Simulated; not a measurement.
Cu started on a Li site and a Li vacancy, 8.78 Å apart on the ideal sites in rocksalt LiCl, 63 atoms, charge −1

All numbers come from an electronic-structure code (PAW, plane waves, no spin–orbit coupling) at the single k point (¼, ¼, ¼) without its symmetry partners. The atoms were relaxed with PBEsol in a fixed cell; other functionals are single points on those atoms unless said otherwise. The valence top and gap of the host come from its small cell on a dense mesh, with the band extrema sought between the mesh points, lined up by the mean potential, PBEsol gap 6.34 eV, HSE06 gap 7.95 eV, r²SCAN gap 7.46 eV. The charge correction uses an assumed dielectric constant of 11.

Cell: a = 10.133 Å, b = 10.133 Å, c = 10.133 Å, α = 90.00°, β = 90.00°, γ = 90.00°.

Nearest atoms after relaxation, from the placed atom (for vacancies from the middle of the vacant sites): Cl at 2.50 Å, Cl at 2.51 Å, Cl at 2.51 Å, Cl at 2.51 Å, Cl at 2.51 Å, Cl at 2.51 Å, Li at 3.60 Å, Li at 3.60 Å.

Chemical potentials μ are those of reference phases of the elements at zero temperature by the same functional (the usual solids, diamond for C, grey Sn, and the molecules H2, N2, O2, F2, Cl2, Br2 and S8).

```csv
functional,E(defect) − E(host) − Σ nμ + q·E_VBM (eV),monopole (eV),alignment (eV),formation energy at E_F = VBM (eV),moment (μB),"wall time, shared host"
PBEsol,8.29,0.18,-0.13,8.34,0 (no spin),5.1 s on NVIDIA GB300 (relaxation)
HSE06,8.80,0.18,-0.13,8.85,0 (no spin),19 s on NVIDIA GB300
r²SCAN,8.79,0.18,-0.13,8.84,0 (no spin),5.4 s on NVIDIA GB300
```

Question: How does the monopole term follow by hand for this cubic cell?

Answer: q²·α·e²/(4πε₀)/(2εL) with the Madelung constant α = 2.837 and e²/4πε₀ = 14.40 eV·Å: 1 × 2.837 × 14.40 / (2 × 11 × 10.133) = 0.18 eV.

HSE06 one-electron levels near the gap (the ten most localised at most), from the host's valence top, not corrected for the charge's images:

| level (eV) | spin | filling | atoms sharing it | element of the atom with most weight |
| --- | --- | --- | --- | --- |
| -0.10 | both | 2.00 | 14.5 | Cl |
| -0.10 | both | 2.00 | 14.6 | Cl |
| -0.08 | both | 2.00 | 28.6 | spread |
| -0.08 | both | 2.00 | 28.8 | spread |
| 1.26 | both | 2.00 | 1.2 | Cu |
| 1.26 | both | 2.00 | 1.2 | Cu |
| 1.26 | both | 2.00 | 1.2 | Cu |
| 1.97 | both | 2.00 | 1.8 | Cu |
| 1.98 | both | 2.00 | 1.8 | Cu |
| 7.82 | both | 0.00 | 7.1 | Cu |

r²SCAN one-electron levels near the gap (the ten most localised at most), from the host's valence top, not corrected for the charge's images:

| level (eV) | spin | filling | atoms sharing it | element of the atom with most weight |
| --- | --- | --- | --- | --- |
| -0.29 | both | 2.00 | 15.6 | Cl |
| -0.07 | both | 2.00 | 16.8 | Cl |
| -0.07 | both | 2.00 | 18.0 | Cl |
| -0.07 | both | 2.00 | 18.5 | Cl |
| 2.15 | both | 2.00 | 1.1 | Cu |
| 2.15 | both | 2.00 | 1.1 | Cu |
| 2.15 | both | 2.00 | 1.1 | Cu |
| 2.75 | both | 2.00 | 1.4 | Cu |
| 2.76 | both | 2.00 | 1.4 | Cu |
| 6.94 | both | 0.00 | 5.2 | Cu |

All elements are taken at their own reference at once; growth conditions shift these energies, within the limits that competing phases set.

The runs had no spin; a d shell or close levels can favour a state with a moment.

One k point and a cell of this size can leave errors of several tenths of an eV in such numbers.
